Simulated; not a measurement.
## ThP: pressure and energy above zero pressure cell as volume per atom varies

Plane-wave density functional theory, PAW datasets, Gaussian smearing 0.05 eV: one cell with all forces under 0.002 eV/angstrom; stress (xx yy zz yz xz xy) and pressure positive in compression; spin moments; energy counted from the lowest of this functional's runs near zero pressure. The results are calculated, by an electronic-structure code.

Cell of the first row (space group Fm-3m, No. 225):
```
cell vectors (Å)
   0.0000     2.9135     2.9135
   2.9135     0.0000     2.9135
   2.9135     2.9135     0.0000
atoms (fractions of the cell vectors)
Th  0.50000  0.50000  0.50000
P   0.00000  0.00000  0.00000
```

Settings of every row: functional BLYP; exact exchange fraction 0; fraction rule fixed; exchange screening 0 Å⁻¹; dispersion none; spin treatment none; moment partition spheres; spin axis none; wave cutoff 420 eV; k mesh 8x8x8; SCF start atoms; lower state search light; symmetry use detected.

Atom first moment, atom hubbard u: 0 on all atoms.

Limits: no spin-orbit coupling, which matters for these elements.

```csv
row,volume per atom (Å³),pressure (GPa),energy above zero pressure cell (meV per atom)
1,24.731,7.36,35.55
2,25.32,?,?
3,25.847,2.09,3.35
4,25.944,1.68,2.21
5,26.375,-0.02,0
6,26.902,-1.9,3.23
7,27.43,-3.6,12.35
```

Question: what pressure and energy above zero pressure cell should row 2 give?

Worked fit of pressure. Take u = (V_r/V)^(2/3) − 1 with V_r = 26.16 Å³ an atom, which is twice the finite (Eulerian) strain; such expansions in the strain, on which the Birch-Murnaghan equation of state is built, carry the rest volume and the bulk modulus. The shown rows have u = 0.03816, 0.00806, 0.00554, -0.00544, -0.01847, -0.03111. Least squares give pressure = 0.811 + 155.12 × u + 431.6 × u² GPa; a straight line predicts inner rows, each left out in turn, worse (root mean square 0.21 against 0.0054 GPa). The rows lie off it by 0.00, 0.00, 0.00, 0.00, 0.01, 0.00. The pressure vanishes at u = -0.0053, or V = 26.37 Å³ an atom, and there the bulk modulus at fixed shape and fractions is B = −V dP/dV = (2/3)(1 + u) dP/du = 99.8 GPa. The withheld row has u = 0.022, so the fit gives 0.811 + 155.12 × (0.022) + 431.6 × (0.022)² = 4.43 GPa.

The calculation gave 4.43 GPa. The fit meets it to the printed digit.

Worked fit of energy above zero pressure cell. Take u = (V_r/V)^(2/3) − 1 with V_r = 26.16 Å³ an atom, which is twice the finite (Eulerian) strain; such expansions in the strain, on which the Birch-Murnaghan equation of state is built, carry the rest volume and the bulk modulus. The shown rows have u = 0.03816, 0.00806, 0.00554, -0.00544, -0.01847, -0.03111. Least squares give energy above zero pressure cell = 0.533 + 198.45 × u + 18705.4 × u² + 3702 × u³ meV per atom; a parabola predicts inner rows, each left out in turn, worse (root mean square 0.039 against 0.0091 meV per atom). The rows lie off it by 0.00, 0.00, 0.00, -0.01, 0.00, 0.00. Its lowest point lies at u = -0.0053, or V = 26.37 Å³ an atom, and the curvature there gives the bulk modulus at fixed shape and fractions, B = (4/9)(1 + u)² E″(u)/V = 99.6 GPa. The withheld row has u = 0.022, so the fit gives 0.533 + 198.45 × (0.022) + 18705.4 × (0.022)² + 3702 × (0.022)³ = 13.99 meV per atom.

The calculation gave 14 meV per atom. The fit lies 0.01 meV per atom (0.028 % of the column's range) below it, one unit of the last digit.

Time and hardware: 7 timed runs behind this (BLYP single point; inputs of 2 atoms) took 1.2 s of wall time each, on 4 threads of Arm Neoverse N1. Launch command: `dft run input.yaml --threads 4 --pin off --max-ram 6144MiB --backend cpu --events-out ev --progress --plain --runs-dir out`. The hosts were shared, so the times are rough. The program was a development build.
